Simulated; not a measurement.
This is a band-structure calculation with the program on an ordered 8-atom cell of GaBSb2 on the zincblende lattice (R3m); the level of theory is PBE. The cell was relaxed beforehand with r2SCAN.

The input:
```yaml
crystal:
  lattice:
    - [2.0115657705, 1.1613780391, 13.2848263747]
    - [-2.0115657705, 1.1613780391, 13.2848263747]
    - [0.0, -2.3227560782, 13.2848263747]
  atoms:
    - { symbol: B, position: [0.9959241251, -0.0040758749, -0.0040758749] }
    - { symbol: B, position: [0.2549088261, 0.2549088261, 0.2549088261] }
    - { symbol: Ga, position: [0.5048675381, 0.5048675381, 0.5048675381] }
    - { symbol: Ga, position: [0.746222183, 0.746222183, 0.746222183] }
    - { symbol: Sb, position: [0.3120868764, 0.3120868764, 0.3120868764] }
    - { symbol: Sb, position: [0.5709340773, 0.5709340773, 0.5709340773] }
    - { symbol: Sb, position: [0.8117754566, 0.8117754566, 0.8117754566] }
    - { symbol: Sb, position: [0.0532809174, 0.0532809174, 0.0532809174] }
kpoints:
  mp_grid: { grid: [8, 8, 8] }
  band_path:
    path:
      - [[0.0, 0.0, 0.0], [-0.5, -0.5, -0.5], [-0.5, -0.1717616667383, -0.8282383332617]]
      - [[-0.1717616667383, 0.1717616667383, -0.5], [1.952810925562e-16, 1.858361025272e-17, -0.5], [0.0, 0.0, 0.0], [2.946675114617e-16, 0.3358808333692, -0.3358808333692]]
      - [[-0.3358808333692, 3.716722050544e-17, -0.6641191666308], [-0.5, -1.041907653374e-16, -0.5], [0.0, 0.0, 0.0]]
    npoints: 10
hamiltonian:
  xc: pbe
scf:
  occupations: { method: fermi_dirac, width: 0.02 }
  n_extra_bands: 6
output:
  forces: true
  stress: true
  eigenvalues: true
```

Run as `dft run input.yaml --threads 4 --pin off --max-ram 6451MiB --backend cpu --events-out ev --progress --plain --runs-dir out`. Wall time 28 s on 4 threads of Arm Neoverse V1 (shared host); peak host memory 0.8 GiB.

Output, abridged:
```
scf.n_extra_bands = 6 over 46 filled bands (N_el = 92.0): the run solves 52 bands
Pseudopotential: B, paw, valence charge 3, recommended cutoff 420 eV (normal)
Pseudopotential: Ga, paw, valence charge 13, recommended cutoff 420 eV (normal)
Pseudopotential: Sb, paw, valence charge 15, recommended cutoff 420 eV (normal)
Functional definition: PBE
Crystal: 8 atoms, lattice volume = 186.215 Å³
Basis set: ecut = 420 eV, 3675 PW (Γ), FFT grids on a1−a3, a2−a3, a3
Symmetry: 6 space group operations
Space group: R3m (ITA 160)
k-points: 65 of 512 (time reversal used)
Free energy (F): -33813.638386 eV
Internal energy: -33813.637866 eV  (E = F + TS)
E sigma→0 (E₀):  -33813.638126 eV
Entropy (-TS):   -0.000520 eV (-0.065 meV/atom)
Fermi energy:    9.308219 eV
--- Per-component energies (eV) ---
  E_band       = -813.554443
  E_kinetic    = 1150.382354
  E_local      = -11496.413329
  E_nonlocal   = 2326.292390
  E_hartree    = 5297.451066
  E_xc         = -753.742288
  E_vxc        = -574.374843
  E_paw        = -22441.008355
  E_vpaw       = -2814.343808
  E_ewald      = -7896.599464
  E_smearing   = -0.000520
--- Forces (eV/Å), atoms counted from 1 ---
  atom   1  B       0.00000      0.00000    -0.00021
  atom   2  B       0.00000      0.00000    -0.02208
  atom   3  Ga      0.00000      0.00000      0.05745
  atom   4  Ga      0.00000      0.00000      0.05972
  atom   5  Sb      0.00000      0.00000      0.01359
  atom   6  Sb      0.00000      0.00000      0.10884
  atom   7  Sb      0.00000      0.00000    -0.05693
  atom   8  Sb      0.00000      0.00000    -0.16039
--- Stress (GPa, compression-positive) ---
        1.483606       0.000000       0.000000
        0.000000       1.483606       0.000000
        0.000000       0.000000       2.029212
  P = ⅓ Tr σ = 1.6655 GPa (16.655 kbar)
--- Band table (eV; the first three rows and the last of 65) ---
  k-point 0: bands = […, 7.7348, 8.6110, 8.6903, 8.6903, 9.0402, 9.2460, 9.3924, 9.3924, 10.5515, 11.1248, …]
  k-point 1: bands = […, 7.4386, 7.4514, 7.7555, 8.4317, 8.5002, 8.9892, 9.8761, 10.0835, 10.9372, 11.4607, …]
  k-point 2: bands = […, 6.0797, 6.6137, 6.8993, 7.8103, 7.8553, 8.3390, 9.8839, 10.2232, 10.7188, 11.0814, …]
  k-point 64: bands = […, 7.7119, 7.7119, 8.8062, 8.8062, 9.0012, 9.2504, 9.2504, 9.4729, 11.0803, 11.3065, …]
```

The rows of the band table are 0: (0, 0, 0) = Γ, 1: (0, 0, 1/8), 2: (0, 0, 1/4), 64: (-1/2, -1/2, -1/2) = T.

Levels along the path, in eV from the valence top (v1 is the last filled band, c1 the first empty one):
```csv
point,distance (1/Å),v3,v2,v1,c1,c2
Γ,0.00,-0.66,-0.31,-0.11,0.04,0.04
·,0.05,-0.65,-0.33,-0.05,0.03,0.03
·,0.09,-0.63,-0.35,-0.01,-0.01,0.04
·,0.14,-0.59,-0.35,-0.05,-0.05,0.09
·,0.19,-0.56,-0.35,-0.09,-0.09,0.11
T,0.24,-0.55,-0.35,-0.10,-0.10,0.12
·,0.44,-1.09,-0.75,-0.43,0.47,0.93
·,0.65,-1.80,-1.65,-1.45,1.10,1.39
·,0.85,-2.77,-2.27,-2.06,1.35,1.91
·,1.06,-3.33,-2.70,-2.61,1.52,1.72
H₂,1.26,-3.19,-2.97,-2.77,1.12,1.37
H₀,1.26,-3.19,-2.97,-2.77,1.12,1.37
·,1.32,-3.32,-2.84,-2.63,1.09,1.37
·,1.42,-3.53,-2.62,-2.38,1.11,1.47
·,1.53,-3.52,-2.50,-2.16,1.20,1.33
·,1.64,-3.14,-2.38,-1.94,0.75,1.18
·,1.74,-2.95,-2.18,-1.72,0.25,0.88
L,1.80,-2.92,-2.13,-1.68,0.17,0.82
·,1.89,-2.73,-2.10,-1.65,0.17,0.78
·,2.07,-2.16,-1.89,-1.43,0.19,0.75
·,2.25,-1.54,-1.50,-1.02,0.53,0.87
·,2.43,-1.03,-0.97,-0.50,0.69,0.79
·,2.61,-0.71,-0.42,-0.12,-0.04,0.22
Γ,2.70,-0.66,-0.31,-0.11,0.04,0.04
·,2.81,-0.73,-0.52,-0.08,-0.06,0.30
·,3.02,-1.42,-1.28,-0.59,1.00,1.06
·,3.23,-2.40,-2.25,-1.15,1.17,1.57
·,3.44,-2.86,-2.82,-1.80,0.97,1.11
·,3.65,-2.98,-2.94,-2.45,1.09,1.27
S₀,3.75,-3.09,-3.04,-2.73,1.05,1.61
S₂,3.75,-3.09,-3.04,-2.73,1.05,1.61
·,3.86,-3.12,-2.96,-2.86,0.84,1.87
·,3.96,-3.09,-3.06,-2.48,0.65,1.61
·,4.06,-2.89,-2.59,-2.19,0.48,1.10
·,4.16,-2.54,-2.02,-1.89,0.28,0.52
F,4.27,-2.34,-1.97,-1.52,0.10,0.21
·,4.45,-2.23,-2.21,-1.42,0.18,0.47
·,4.63,-2.38,-1.84,-1.14,0.48,0.91
·,4.81,-1.55,-1.29,-0.74,0.80,1.08
·,5.00,-0.88,-0.79,-0.28,0.31,0.68
Γ,5.18,-0.66,-0.31,-0.11,0.04,0.04
```

With PBE the bands overlap by 0.10 eV (counted from 1, band 46 peaks at Γ–T (0.30 of the way from Γ) and band 47 bottoms out at T): no gap. The gap is the least over the mesh and the extra points. With the atoms held, the mean pressure is +1.67 GPa (compression positive). The largest force is 0.16 eV/Å.

Note: simulated data, non-magnetic, for a generated structure that need not be the stable one.

No spin-orbit coupling is included; it can move band edges with weight on the heavy atoms by tenths of an eV.

Where bands overlap, v1 and c1 are numbered by the electron count and aren't everywhere filled or empty.

Where bands overlap the cell is a metal at that level, and these k meshes limit energies, forces and stress. Overlaps of a few tenths of an eV in semilocal functionals can be an artefact that a hybrid or GW lifts.
